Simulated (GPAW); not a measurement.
# CrN (Pm-3m) in GPAW: reference runs

How does CrN come out in PBE? The cell is run as given.

Program: GPAW 26.7.0. These are calculated values, not measurements. Logs are shortened: lines on timing, memory, paths and dates and some standing lists are left out, and cuts for length are marked. The log counts tension as positive stress, the text compression.

### Step 1. The crystal as given

Symmetry: Pm-3m, No. 221, cubic system. Conventional cell: a = 2.509 Å, b = 2.509 Å, c = 2.509 Å, α = 90.00°, β = 90.00°, γ = 90.00°. Around Cr (site symmetry m-3m) lie 8 N at 2.17 Å. Around N (site symmetry m-3m) lie 8 Cr at 2.17 Å.

The cell was built by a generator and needn't be a form met in nature.

### Step 2. Single point, PBE, collinear spin, ferromagnetic start

Input file run.py:

```python
from ase import Atoms
from ase.dft.bandgap import bandgap
from ase.io import write
from ase.units import Bohr, GPa
from gpaw import GPAW, PW
from gpaw.elf import elf_from_dft_calculation

atoms = Atoms(['Cr', 'N'],
              cell=[[2.50869, 0.0, 0.0],
                    [0.0, 2.50869, 0.0],
                    [0.0, 0.0, 2.50869]],
              scaled_positions=[[0.5, 0.5, 0.5],
                                [0.0, 0.0, 0.0]],
              pbc=True)
atoms.set_initial_magnetic_moments([3.0, 0.0])

calc = GPAW(mode=PW(800),
            xc='PBE',
            kpts={'size': (11, 11, 11), 'gamma': True},
            occupations={'name': 'fermi-dirac', 'width': 0.05},
            nbands=15,
            convergence={'density': 1e-05, 'energy': 1e-05},
            maxiter=150,
            txt='gpaw.txt')
atoms.calc = calc
energy = atoms.get_potential_energy()
forces = atoms.get_forces()
stress = atoms.get_stress()
calc.write('gs.gpw')
write('result.traj', atoms)
print(f'Energy: {energy:.6f} eV')
print('Forces (eV/A):')
print(forces.round(4))
print('Stress (GPa):', (stress / GPa).round(3))
print('Moments:', calc.get_magnetic_moments().round(3))
print('Fermi level:', round(calc.get_fermi_level(), 4), 'eV')
print(f'Gap: {bandgap(calc)[0]:.4f} eV, direct: {bandgap(calc, direct=True)[0]:.4f} eV')

# fields on the real-space grid
write('density.cube', atoms, data=calc.get_pseudo_density() * Bohr**3)
write('potential.cube', atoms, data=calc.get_electrostatic_potential())
write('spin.cube', atoms, data=(calc.get_pseudo_density(spin=0) - calc.get_pseudo_density(spin=1)) * Bohr**3)
write('elf.cube', atoms, data=elf_from_dft_calculation(calc).data)
```

Potentials or basis: GPAW PAW data sets (gpaw-data 1.2.1), pw.

Started as:

```console
$ OMP_NUM_THREADS=1 python run.py
```

gpaw.txt:

```text
__  _  _
 | _ |_)|_||  |
 |__||  | ||/\| - 26.7.0

Input parameters:
  mode=PW(ecut=800.0),
  convergence={'density': 1e-05, 'energy': 1e-05},
  kpts=MonkhorstPack(size=(11, 11, 11), gamma=True),
  maxiter=150,
  nbands=15,
  occupations=Occupations(name='fermi-dirac', width=0.05),
  xc=XC(name='PBE')

Diagonalizing LCAO Hamiltonian
Converting LCAO to pw mode
   .-----.
  /|     |
 * |     |
 | .-Cr--.
 |/     /
 N-----*

Atoms  # Å, Bohr magnetons
|   | symbol |        x |        y |        z |    initial magnetic moments |
|---|--------|----------|----------|----------|-----------------------------|
| 0 |     Cr | 1.254345 | 1.254345 | 1.254345 | ( 0.0000,  0.0000,  3.0000) |
| 1 |      N | 0.000000 | 0.000000 | 0.000000 | ( 0.0000,  0.0000,  0.0000) |

Unit cell  # Å
| periodic |        x |        y |        z |  lengths |    angles |
|----------|----------|----------|----------|----------|-----------|
|      yes | 2.508690 | 0.000000 | 0.000000 | 2.508690 | 90.000000 |
|      yes | 0.000000 | 2.508690 | 0.000000 | 2.508690 | 90.000000 |
|      yes | 0.000000 | 0.000000 | 2.508690 | 2.508690 | 90.000000 |

Number of symmetries: 48
Symmetry operations  # r_c * U_cc + t_c -> r_c
|    | kind |            matrix            |
|----|------|------------------------------|
|  0 |  E   |  1, 0, 0,  0, 1, 0,  0, 0, 1 |
|  1 |  σ   |  1, 0, 0,  0, 1, 0,  0, 0,-1 |
|  2 |  σ   |  1, 0, 0,  0, 0, 1,  0, 1, 0 |
|  3 |  C4  |  1, 0, 0,  0, 0, 1,  0,-1, 0 |
|  4 |  C4  |  1, 0, 0,  0, 0,-1,  0, 1, 0 |
|  5 |  σ   |  1, 0, 0,  0, 0,-1,  0,-1, 0 |
|  6 |  σ   |  1, 0, 0,  0,-1, 0,  0, 0, 1 |
|  7 |  C2  |  1, 0, 0,  0,-1, 0,  0, 0,-1 |
|  8 |  σ   |  0, 1, 0,  1, 0, 0,  0, 0, 1 |
|  9 |  C2  |  0, 1, 0,  1, 0, 0,  0, 0,-1 |
| 10 |  C3  |  0, 1, 0,  0, 0, 1,  1, 0, 0 |
| 11 |  S6  |  0, 1, 0,  0, 0, 1, -1, 0, 0 |
| 12 |  S6  |  0, 1, 0,  0, 0,-1,  1, 0, 0 |
| 13 |  C3  |  0, 1, 0,  0, 0,-1, -1, 0, 0 |
| 14 |  C4  |  0, 1, 0, -1, 0, 0,  0, 0, 1 |
| 15 |  S4  |  0, 1, 0, -1, 0, 0,  0, 0,-1 |
| 16 |  C3  |  0, 0, 1,  1, 0, 0,  0, 1, 0 |
| 17 |  S6  |  0, 0, 1,  1, 0, 0,  0,-1, 0 |
| 18 |  σ   |  0, 0, 1,  0, 1, 0,  1, 0, 0 |
| 19 |  C4  |  0, 0, 1,  0, 1, 0, -1, 0, 0 |
| 20 |  C2  |  0, 0, 1,  0,-1, 0,  1, 0, 0 |
| 21 |  S4  |  0, 0, 1,  0,-1, 0, -1, 0, 0 |
| 22 |  S6  |  0, 0, 1, -1, 0, 0,  0, 1, 0 |
| 23 |  C3  |  0, 0, 1, -1, 0, 0,  0,-1, 0 |
| 24 |  S6  |  0, 0,-1,  1, 0, 0,  0, 1, 0 |
| 25 |  C3  |  0, 0,-1,  1, 0, 0,  0,-1, 0 |
| 26 |  C4  |  0, 0,-1,  0, 1, 0,  1, 0, 0 |
| 27 |  σ   |  0, 0,-1,  0, 1, 0, -1, 0, 0 |
| 28 |  S4  |  0, 0,-1,  0,-1, 0,  1, 0, 0 |
| 29 |  C2  |  0, 0,-1,  0,-1, 0, -1, 0, 0 |
| 30 |  C3  |  0, 0,-1, -1, 0, 0,  0, 1, 0 |
| 31 |  S6  |  0, 0,-1, -1, 0, 0,  0,-1, 0 |
| 32 |  C4  |  0,-1, 0,  1, 0, 0,  0, 0, 1 |
| 33 |  S4  |  0,-1, 0,  1, 0, 0,  0, 0,-1 |
| 34 |  S6  |  0,-1, 0,  0, 0, 1,  1, 0, 0 |
| 35 |  C3  |  0,-1, 0,  0, 0, 1, -1, 0, 0 |
| 36 |  C3  |  0,-1, 0,  0, 0,-1,  1, 0, 0 |
| 37 |  S6  |  0,-1, 0,  0, 0,-1, -1, 0, 0 |
| 38 |  σ   |  0,-1, 0, -1, 0, 0,  0, 0, 1 |
| 39 |  C2  |  0,-1, 0, -1, 0, 0,  0, 0,-1 |
| 40 |  σ   | -1, 0, 0,  0, 1, 0,  0, 0, 1 |
| 41 |  C2  | -1, 0, 0,  0, 1, 0,  0, 0,-1 |
| 42 |  C2  | -1, 0, 0,  0, 0, 1,  0, 1, 0 |
| 43 |  S4  | -1, 0, 0,  0, 0, 1,  0,-1, 0 |
| 44 |  S4  | -1, 0, 0,  0, 0,-1,  0, 1, 0 |
| 45 |  C2  | -1, 0, 0,  0, 0,-1,  0,-1, 0 |
| 46 |  C2  | -1, 0, 0,  0,-1, 0,  0, 0, 1 |
| 47 |  i   | -1, 0, 0,  0,-1, 0,  0, 0,-1 |

BZ-sampling:
  Number of BZ points: 1331
  Number of IBZ points: 56

  Monkhorst-Pack size: [11, 11, 11]
  Monkhorst-Pack shift: [0, 0, 0]

K-points  # in reciprocal-cell coordinates
|     |                                coordinates |     weight |
|-----|--------------------------------------------|------------|
|   0 | (  0.00000000,   0.00000000,   0.00000000) | 0.00075131 |
|   1 | (  0.09090909,   0.00000000,   0.00000000) | 0.00450789 |
|   2 | (  0.09090909,   0.09090909,   0.00000000) | 0.00901578 |
|   3 | (  0.09090909,   0.09090909,   0.09090909) | 0.00601052 |
|   4 | (  0.18181818,   0.00000000,   0.00000000) | 0.00450789 |
|   5 | (  0.18181818,   0.09090909,   0.00000000) | 0.01803156 |
|   6 | (  0.18181818,   0.09090909,   0.09090909) | 0.01803156 |
|   7 | (  0.18181818,   0.18181818,   0.00000000) | 0.00901578 |
|   8 | (  0.18181818,   0.18181818,   0.09090909) | 0.01803156 |
|   9 | (  0.18181818,   0.18181818,   0.18181818) | 0.00601052 |
| ... |                                            |            |
|  55 | (  0.45454545,   0.45454545,   0.45454545) | 0.00601052 |

Plane wave coefficients: 831
Cutoff: 800.0 eV

Spin-components: 2 (collinear spins)
Bands:           15
Projectors:      11
Spin-degeneracy: 1
Datatype:        complex128

Parallelization:
  kpt:    1
  domain: 1
  band:   1

Density:
  Valence electrons: 11.0
  Components: 2
  Grid points: [18 18 18]
  Charge: 0.0  # |e|

Potential:
  Grid points: [18 18 18]

species:
  Cr:
    name:    Chromium
    Z:       24.0
    valence: 6
    core:    18
    charge:  0.0  # [|e|]
    compensation charges:
      type: gauss
      rc: 0.35  # [Å]
      lmax: 2
    cutoffs:
      filter: 2.14  # [Å]
      core: 3.04  # [Å]
    projectors
    | kind |    occ | energy [eV] | rcut [Å] |
    |------|--------|-------------|----------|
    |   4s |  1.000 |      -4.007 |    1.164 |
    |   4p |  0.000 |      -0.989 |    1.217 |
    |   3d |  5.000 |      -2.913 |    1.111 |
    |    s |        |      23.205 |    1.164 |
    |    p |        |      26.223 |    1.217 |
    |    d |        |      24.299 |    1.111 |

    Using partial waves for Cr as LCAO basis

  N:
    name:    Nitrogen
    Z:       7.0
    valence: 5
    core:    2
    charge:  0.0  # [|e|]
    compensation charges:
      type: gauss
      rc: 0.18  # [Å]
      lmax: 2
    cutoffs:
      filter: 1.11  # [Å]
      core: 0.96  # [Å]
    projectors
    | kind |    occ | energy [eV] | rcut [Å] |
    |------|--------|-------------|----------|
    |   2s |  2.000 |     -18.583 |    0.603 |
    |   2p |  3.000 |      -7.089 |    0.529 |
    |    s |        |       8.629 |    0.603 |
    |    p |        |      20.123 |    0.529 |
    |    d |        |       0.000 |    0.577 |

    Using partial waves for N as LCAO basis

Reference energy: -30064.098954  # eV

eigensolver:
  PPCG
  Converge bands: occupied
  niter=2

density mixing:
  MSR1-Mixer
  Pratt-step length: 0.05
  Maximum mixing coefficient: 0.75
  Old densities: 10
  SVD Regularization: 0.005
  Good broyden scale: 1.0
  Trust region scale: 1.0
  Backstep threshold: 4.0
  History deletion threshold: 6.0
  Fourier metric: weight=20.0, sigma=0.015

occupation numbers:
  Fermi-Dirac:
    width: 0.0500  # eV

poisson solver:
  ecut: 6400.0  # eV

xc functional:
  name: PBE with 2 nearest neighbor stencil

convergence criteria:
- Maximum integral of absolute [dens]ity change: 1e-05 electrons / valence electron
- Maximum [total energy] change in last 3 cyles: 1e-05 eV / valence electron
- Maximum integral of absolute [eigenst]ate change: 4e-08 eV^2 / valence electron
maximum number of iterations: 150

SCF iterations
|iter     | |      energy | eigst |  dens |  magmom |
|---------|-|-------------|-------|-------|---------|
|iter:   1| |  -17.588237 | -0.02 |       |  +2.9877|
|iter:   2| |  -17.369249 | -1.96 | -0.58 |  +2.9069|
|iter:   3| |  -17.287358 | -1.81 | -0.63 |  +2.2925|
|iter:   4| |  -17.392760 | -2.64 | -0.93 |  +1.8415|
|iter:   5| |  -17.461753 | -2.40 | -1.09 |  +1.1546|
|iter:   6| |  -17.466501 | -3.70 | -1.81 |  +0.9244|
|iter:   7| |  -17.468803 | -3.88 | -1.95 |  +0.8851|
|iter:   8| |  -17.468942 | -5.03 | -2.48 |  +0.9043|
|iter:   9| |  -17.468997 | -5.38 | -2.95 |  +0.9068|
|iter:  10| |  -17.469001c| -6.53 | -3.55 |  +0.9056|
|iter:  11| |  -17.469002c| -7.01 | -3.92 |  +0.9052|
|iter:  12| |  -17.469002c| -8.13c| -4.79 |  +0.9051|
|iter:  13| |  -17.469002c| -8.56c| -5.29c|  +0.9050|

Converged in 13 steps
Energy contributions relative to reference atoms: (reference = -30064.098954)

Energy contributions:
  Kinetic:          -6.356258
  Coulomb:           1.469086
  Zero:              0.351504
  External:          0.000000
  Xc:              -12.927868
  Entropy:          -0.010933
  Spinorbit:         0.000000
  ----------------------------
  Free energy:     -17.474468
  Extrapolated:    -17.469002

dipole moment: (-6.242283, -6.242283, -6.242283)  # |e|*Ang

Total magnetic moment: (0.000000, 0.000000, 0.905044)

Local magnetic moments
|        x |        y |         z |
|----------|----------|-----------|
| 0.000000 | 0.000000 |  0.997971 |  # Cr   0
| 0.000000 | 0.000000 | -0.071781 |  # N    1

Fermi level: 13.154
Eigenvalues  # (at kpt = [0.000, 0.000, 0.000])
| band index |      eig [eV] | occ [0-1] |      eig [eV] | occ [0-1] |
|------------|---------------|-----------|---------------|-----------|
|          0 |        -5.044 |     1.000 |        -5.147 |     1.000 |
|          1 |         9.326 |     1.000 |         9.910 |     1.000 |
|          2 |         9.326 |     1.000 |         9.910 |     1.000 |
|          3 |        11.953 |     1.000 |        11.749 |     1.000 |
|          4 |        11.953 |     1.000 |        11.749 |     1.000 |
|          5 |        11.953 |     1.000 |        11.749 |     1.000 |
|          6 |        13.447 |     0.003 |        14.713 |     0.000 |
|          7 |        13.447 |     0.003 |        14.713 |     0.000 |
|          8 |        13.447 |     0.003 |        14.713 |     0.000 |
|          9 |        20.445 |     0.000 |        20.650 |     0.000 |
|         10 |        22.176 |     0.000 |        22.868 |     0.000 |
|         11 |        22.176 |     0.000 |        22.868 |     0.000 |
|         12 |        22.176 |     0.000 |        22.868 |     0.000 |
|         13 |        30.025 |     0.000 |        30.238 |     0.000 |
|         14 |        30.025 |     0.000 |        30.250 |     0.000 |

No gap
No difference between direct/indirect transitions

Forces  # eV/Ang
|       x |       y |       z |
|---------|---------|---------|
| 0.00000 | 0.00000 | 0.00000 |  # Cr   0
| 0.00000 | 0.00000 | 0.00000 |  # N    1

Stress tensor  # eV/Ang^3
|         x |         y |         z |
|-----------|-----------|-----------|
| -0.010025 |  0.000000 |  0.000000 |
|  0.000000 | -0.010025 |  0.000000 |
|  0.000000 |  0.000000 | -0.010025 |

# Writing to gs.gpw (mode='')
```

Run time: 31 s. Hardware: 1 thread of Arm Neoverse V2, shared host; peak memory 0.16 GiB.

What came out:

- Free energy: -17.4745 eV
- Pressure: 1.6 GPa
- Band gap on the k mesh: none (metal or under the smearing width)
- Net moment: 0.91 μB per cell
- Site moments: Cr +1.00; N -0.07 μB

Caveat: a cell with one magnetic atom can't hold antiferromagnetic order, which such compounds often take. With open d or f shells a metallic result of PBE can be an artefact of self-interaction; +U or a hybrid may open a gap.
